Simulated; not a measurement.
EuO in the antiNiAs structure

The computed numbers are results of PBEsol, scalar-relativistic (collinear spin) in a plane-wave PAW code at 420 eV, 10×10×6 k-mesh, Gaussian smearing of 0.05 eV. The datasets are the program's generated set soft_2.

```yaml
crystal:
  lattice:
    - [3.45633, 0.00000, 0.00000]
    - [-1.72816, 2.99327, 0.00000]
    - [0.00000, 0.00000, 5.91747]
  atoms:
    - { symbol: Eu, position: [0.33333, 0.66667, 0.25000] }
    - { symbol: Eu, position: [0.66667, 0.33333, 0.75000] }
    - { symbol: O, position: [0.00000, 0.00000, 0.00000] }
    - { symbol: O, position: [0.00000, 0.00000, 0.50000] }
```

The start was a prototype's sites filled with these elements. The Crystallography Open Database lists the compound in space group Fm-3m (rock salt), so this is a trial structure.

Magnetic state: ferromagnetic, site spin moments Eu 6.53; O -0.07 μB.

The cell above was scaled in volume, and shape and atoms were relaxed at each volume within its symmetry. Energies are counted from the cell above.

| V (Å³/atom) | ΔE (meV/atom) | P (GPa) | largest moment (μB) |
| --- | --- | --- | --- |
| 14.69 | ? | ? | ? |
| 15.00 | 2.3 | 2.4 | 6.52 |
| 15.31 | 0.0 | 0.0 | 6.53 |
| 15.61 | 2.1 | -2.2 | 6.54 |
| 15.92 | 8.1 | -4.1 | 6.56 |

Question: Fill in the withheld row.

Answer: ΔE (meV/atom): 9.5, P (GPa): 5.2, largest moment (μB): 6.51.

Question: What do the points give for the equilibrium volume, the bulk modulus and its pressure derivative (third-order Birch–Murnaghan)?

Answer: V0 = 15.31 Å³/atom, B0 = 115 GPa, B0′ = 4.4.

B0·V0 = 114.7 GPa × 15.31 Å³ = 10.96 eV/atom sets the scale: near the minimum ΔE ≈ ½ B0 V0 x², with x = V/V0 − 1, and a pressure of 1.1 GPa squeezes the volume by about 1 %. At the ends of the curve: x = −4.0 % predicts 8.8 meV/atom and the run gives 9.5; x = +4.0 % predicts 8.7 meV/atom and the run gives 8.1. Compression costs more and expansion less than the parabola says, since the crystal stiffens as it shrinks; B0′ measures that.

 Spin–orbit coupling, which matters for such heavy elements, is left out. Site moments are of spin, integrated over atomic spheres. No antiparallel order was tried. The run is a metal.

Time and hardware: 5 of the runs behind this (inputs of 4 atoms) took 18 to 30 s of wall time each (median 21 s), on 4 threads (processor not recorded). The program was a development build.
